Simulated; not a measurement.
The calculation used an electronic-structure code, DFT PBE, scalar-relativistic, plane waves, PAW. Settings: cutoff 420 eV, Γ-centred meshes spaced at most about 0.3 Å⁻¹ (2π included), Gaussian smearing. No spin polarisation in the final relaxations.

Temperature and zero-point effects are left out.

Two forms of Cd3HgS4 were relaxed alike.

A.

```xyz
8
Lattice="4.2060 0.0000 0.0000 0.0000 4.2060 0.0000 0.0000 0.0000 11.8628" Properties=species:S:1:pos:R:3 pbc="T T T"
Cd    0.0000    0.0000    0.0000
Cd    2.1030    2.1030    2.9484
Cd    2.1030    2.1030    8.9144
Hg    0.0000    0.0000    5.9314
S     2.1030    0.0000    4.4181
S     0.0000    2.1030    7.4447
S     2.1030    0.0000   10.3887
S     0.0000    2.1030    1.4741
```

B.

```xyz
8
Lattice="5.9422 0.0000 0.0000 0.0000 5.9422 0.0000 0.0000 0.0000 5.9422" Properties=species:S:1:pos:R:3 pbc="T T T"
Cd    2.9711    0.0000    2.9711
Cd    2.9711    2.9711    0.0000
Cd    0.0000    2.9711    2.9711
Hg    0.0000    0.0000    0.0000
S     1.4968    4.4454    4.4454
S     1.4968    1.4968    1.4968
S     4.4454    4.4454    1.4968
S     4.4454    1.4968    4.4454
```

**Question.** Which arrangement of the elements on these sites is preferred, and by what margin?

**Answer.** They are level within the accuracy (under 1 meV/atom apart). The two share one framework of sites and differ in which element sits where. A has Cd and Hg ordered on zinc blende sites, space group P-4m2 (No. 115), 26.2 Å³/atom and a gap of 0.59 eV on its mesh; B has Cd and Hg ordered on zinc blende sites, space group P-43m (No. 215), 26.2 Å³/atom and a gap of 0.62 eV. Counting S atoms around Cd and Hg (those within 1.25 times the shortest such distance or 1.15 times the sum of covalent radii, 1.27 where that leaves under three), A and B both have Cd 4, Hg 4. In A, around Cd on a site of symmetry -4m2 lie 4 S at 2.57 Å; around Hg lie 4 S at 2.59 Å; S on its first site is surrounded by 2 Cd at 2.57 Å and 2 Hg at 2.59 Å; 2 more sites not described. In B, around Cd lie 4 S at 2.57 Å; around Hg lie 4 S at 2.59 Å; S has 3 Cd at 2.57 Å and 1 Hg at 2.59 Å. Both come from invented guesses.

Spin–orbit coupling, which can matter for Hg, is left out. Kohn–Sham gaps at this level usually fall short of measured ones. The missing spin–orbit coupling can work the other way here.

Timing: of two of the runs behind this (PBE cell relaxation; inputs of 8 atoms), the shorter took 2.2 min of wall time and the longer 6 min, on one thread of AMD EPYC (Zen 3). Launch command: `dft run input.yaml --threads 1 --pin off --max-ram 2560MiB --backend cpu --events-out ev --progress --plain --runs-dir out`. The hosts were shared with other jobs. The program was a development build.
